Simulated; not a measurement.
**Run, HgO**

Input file of the program:

```yaml
crystal:
  lattice:
    - [0.0, 2.473756, 2.473756]
    - [2.473756, 0.0, 2.473756]
    - [2.473756, 2.473756, 0.0]
  atoms:
    - { symbol: Hg, position: [0.0, 0.0, 0.0] }
    - { symbol: O, position: [0.5, 0.5, 0.5] }
  symmetry: { tolerance: 0.0003 }
kpoints:
  mp_grid: { grid: [12, 12, 12], shift: [0, 0, 0] }
  band_path:
    path:
      - [0.0, 0.0, 0.0]
      - [0.5, 0.0, 0.5]
      - [0.625, 0.25, 0.625]
      - [0.375, 0.375, 0.75]
      - [0.0, 0.0, 0.0]
      - [0.5, 0.5, 0.5]
      - [0.5, 0.25, 0.75]
      - [0.5, 0.0, 0.5]
    npoints: 8
magnetization:
  spin_polarized: false
scf:
  occupations: { method: fermi_dirac }
  lower_state_search: "off"
  max_iter: 200
hamiltonian:
  pseudopotentials: { kind: paw }
  xc: r2scan
basis:
  ecutwfc: 500
  fft_grid_basis: typed
output:
  forces: true
  stress: true
  eigenvalues: true
  bader: true
  populations: true
  elf: true
  write_potential: true
  volumetric_format: npy
  dos:
    e_range: [-12, 8]
    de: 0.05
    projected: { site_lists: { Hg: [Hg], O: [O] } }
checkpoint:
  read: saved_state
```

The run starts from an earlier solution of this cell. 

Excerpt of what it printed:

```
Pseudopotentials: kind: paw
Pseudopotential: Hg, paw, valence charge 20, recommended cutoff 500 eV (meta_gga), Hg.paw
Pseudopotential: O, paw, valence charge 6, recommended cutoff 500 eV (meta_gga), O.paw
Functional definition: r2SCAN
  exchange = r2scan_x(k0 = k0, k1 = k1, a1 = a1)
  correlation = r2scan_c
Crystal: 2 atoms, lattice volume = 30.276 Å³
Basis set: ecut = 500 eV, 749 PW (Γ), exchange–correlation on 108×108×108 points (64 copies of the dense FFT grid, shifted against one another)
Bands: 17, of which v1, the nominal top of the filled ones, is band 13 counted from 1 (12 counted from 0)
Symmetry: 48 space group operations
Space group: Fm-3m (ITA 225), of the structure as read, at distance tolerance 9.4e-4 Å
k-points: 72 of 1728
Initial density: read from a saved state, or passed on in memory by an earlier SCF of this step, an earlier step, the calling program or the single point that the run made first
Functional: x = r2scan, c = r2scan; τ floored in thin density (d = 2e-4 eV/Å³)
SCF iter   1: F=-14394.2565 eV  Δρ=7.21e-4  dr2=7.28e-5  dr2_τ=9.07e-4
SCF iter   2: F=-14394.2566 eV  Δρ=4.10e-4  dr2=2.03e-5  dr2_τ=1.39e-5
SCF iter   3: F=-14394.2566 eV  Δρ=2.51e-4  dr2=1.37e-5  dr2_τ=4.20e-6
SCF iter   4: F=-14394.2566 eV  Δρ=6.89e-5  dr2=4.13e-7  dr2_τ=5.34e-7
SCF iter   5: F=-14394.2566 eV  Δρ=8.05e-6  dr2=7.16e-9  dr2_τ=1.85e-9
Free energy (F): -14394.2566 eV
Harris-Foulkes:  -14394.2566 eV  (|F-HF|=8.69e-9)
Internal energy: -14394.2434 eV  (E = F + TS)
E sigma→0 (E₀):  -14394.2500 eV
Entropy (-TS):   -0.0132 eV (-6.594 meV/atom)
Fermi energy:    11.8777 eV
--- Per-component energies (eV) ---
  E_band       = -409.6713
  E_kinetic    = 774.1732
  E_local      = -2739.3810  (includes V_loc(G=0)·N_el)
  E_nonlocal   = 125.3001
  E_hartree    = 1145.2938
  E_xc         = -278.8073
  E_vxc        = -390.7984  (∫ρ·V_xc dr)
  E_paw        = -10131.0183  (= ΣΔE_a)
  E_vpaw       = -495.6868  (= ΣTr[D̂ρ^β])
  E_aug_tail   = 0.0014  (compensation charges beyond the density's cutoff)
  E_vtau       = 26.1355  (kinetic-family band-sum trace: ∫τ·v_τ [+ j·A + Jᵃ·Aᵃ] dr)
  E_ewald      = -3289.6245
  E_core_change = -0.1809  (= ΣΔE_core)
  E_smearing   = -0.0132  (= −TS)
--- Stress (GPa, compression-positive) ---
       -6.4837       0.0000       0.0000
        0.0000      -6.4837       0.0000
        0.0000       0.0000      -6.4837
  P = ⅓ Tr σ = -6.4837 GPa (-64.837 kbar)
--- Löwdin populations: 2 sites ---
  site symbol       q [e]
     0     Hg     18.7888
     1      O      7.0522
  spilling = 0.0061 (of n_electrons = 26.0000)
--- Bader charges: 2 sites ---
  site symbol  charge [e]  shift [e]
     0     Hg      0.9865     0.0008
     1      O     -0.9865     0.0008
```

Total energies depend on the potentials used, so only differences within one code and one set of settings carry meaning.

Origin: a known structure type with other elements, at an estimated volume, so it need not be a known compound.

Time and hardware: the run behind this (2 atoms in its input) took 15 s of wall time on one thread (processor not recorded). The program was a development build.
